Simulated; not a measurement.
CaF₂ (fluorite), relaxed with r2SCAN: space group Fm-3m (No. 225), cubic; a = 5.439 Å in the conventional setting, 13.41 Å³ an atom. Ca has 8 F at 2.36 Å; F has 4 Ca at 2.36 Å. It was then strained (epitaxial in the plane normal to [111]), atoms relaxed again within the symmetry left. Unstrained, HSE06 gives 9.449 eV (X → Γ, 6×6×6 mesh), and the band edges keep their places in every row. The normal direction was relaxed to zero stress. Only one sign of strain is shown, since it lowers the symmetry, and equivalent edge states can then move with another slope on the other side. Stress is positive in compression. The values are computed, spin-unpolarised, and not measurements.

Axes as in this cell:
```xyz
3
Lattice="0.0000 2.7196 2.7196 2.7196 0.0000 2.7196 2.7196 2.7196 0.0000" Properties=species:S:1:pos:R:3 pbc="T T T"
Ca    0.0000    0.0000    0.0000
F     1.3598    1.3598    1.3598
F     4.0794    4.0794    4.0794
```

| strain (%) | ε | ΔE_g, HSE06 (eV) | Δin-plane stress (σ_xx − σ_xy), r2SCAN (GPa) |
| --- | --- | --- | --- |
| +0.5 | +0.0050 | -0.034 | -0.70 |
| +2.0 | +0.0200 | -0.133 | -2.59 |
| +3.0 | +0.0300 | -0.198 | -3.76 |
| +3.89 | +0.0389 | -0.261 | -4.75 |

**Fit ΔE_g = a x + b x² to these rows by least squares, with x = ε.** The normal equations take Σx² = 2.838e-03, Σx³ = 9.399e-05, Σx⁴ = 3.260e-06, ΣxΔE = -1.892e-02 and Σx²ΔE = -6.272e-04, and give a = -6.54 eV, b = -3.8 eV; the largest residual is 0.002 eV.

**Fit the change of in-plane stress (σ_xx − σ_xy) in the same way.** Δin-plane stress (σ_xx − σ_xy) = -137.9 x + (408) x² GPa. The slope, 138 GPa, is the biaxial modulus of the film.

**Predict the withheld row at +1.0 % (x = +0.0100).** ΔE_g ≈ -6.54 × (+0.0100) + (-3.8) × (+0.0100)² = -0.066 eV, and Δin-plane stress (σ_xx − σ_xy) ≈ -1.34 GPa. The runs give -0.068 eV and -1.37 GPa, off by -0.002 eV and -0.03 GPa.

Wall times with 3 atoms in the input: r2SCAN single point (6 runs), 1.6 to 10 s each on 2 to 4 threads; HSE06 single point (6 runs), 13 s to 2.8 min each on 2 to 4 threads, plus one NVIDIA H100 GPU for 4 of the runs. They ran on 2 to 4 threads of AMD EPYC 7R13 (Zen 3), where recorded, plus one NVIDIA H100 GPU for 4 of the runs. Launch command of the longest: `dft run input.yaml --threads 2 --pin off --max-ram 2211MiB --backend cpu --events-out ev --progress --plain --runs-dir out`. Each time covers all that its run computed. Some hosts were shared, and the program was a development build.
